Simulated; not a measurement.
Magnetic and orbital states of FeSb

We look at FeSb: a test cell of our own (not relaxed), with 8 atoms per cell.

```
Fe Sb
1.0
     5.43560    0.00000    0.00000
     0.00000    5.40598    0.00000
     0.00000    0.00000    5.41490
Fe Sb
4 4
Direct
  0.00927 0.02414 0.01405
  0.00895 0.52429 0.51335
  0.50739 0.02371 0.51588
  0.51494 0.52179 0.01900
  0.50825 0.51765 0.51376
  0.51316 0.01928 0.01760
  0.00748 0.51911 0.01876
  0.01297 0.01902 0.52106
```

Site labels below count the atoms in this order, from 1.

The calculation used an electronic-structure code, DFT, PBE, JTH PAW, plane waves, scalar-relativistic.

```json
{"Plane-wave cutoff": "1950 eV", "k-point mesh": "1×1×1 (Γ-centred)", "Occupations": "Fermi–Dirac smearing, 0.1 eV", "Valence electrons": "124"}
```

Site moments are integrals over atomic spheres and don't add up to the total.

One k-point is far from converged for this cell: the case tests the SCF and predicts nothing for the material.

By default the program goes on after convergence only on a hint of a lower state. The standard search can try other orders and fillings too, with no guarantee of the lowest state. With a search on, the program may also reshape the start on open shells.

| start | iterations | final moments of Fe1 Fe2 Fe3 Fe4 (μB) | total (μB) | F − F(lowest) (meV/atom) |
| --- | --- | --- | --- | --- |
| default search for lower states [Fe1 4.00, Fe2 -4.00, Fe3 4.00, Fe4 -4.00 μB] | 39 | 3.23 -3.23 3.23 -3.23 | 0.00 | 93.8 |
| switch to direct minimisation after 1 iteration, default search for lower states [Fe1 4.00, Fe2 -4.00, Fe3 4.00, Fe4 -4.00 μB] | 16 | 3.23 -3.23 3.23 -3.23 | -0.01 | 93.1 |
| standard search for lower states [Fe1 4.00, Fe2 -4.00, Fe3 4.00, Fe4 -4.00 μB] | 56 | -3.36 -3.37 -3.36 -3.37 | -13.94 | 0.0 |

3 runs converged, to 3 different states. The lowest is ferromagnetic, site moments Fe1 -3.36, Fe2 -3.37, Fe3 -3.36, Fe4 -3.37 μB, total -13.94 μB per cell; it was reached by the start “standard search for lower states [Fe1 4.00, Fe2 -4.00, Fe3 4.00, Fe4 -4.00 μB]”. The best antiferromagnetic state lies 93.1 meV/atom above the best ferromagnetic one. A lower state, such as a non-collinear one or one in a larger cell, can't be excluded. Sign patterns typed on Fe1 Fe2 Fe3 Fe4: +-+-; other orders that fit weren't typed. States within about 5 meV/atom are too close for this mesh, smearing and search to settle their order.

Cost: 3 timed runs behind this (PBE single point; inputs of 8 atoms) took 80 s to 3.4 min of wall time each, on 4 threads (processor not recorded). The program was a development build.
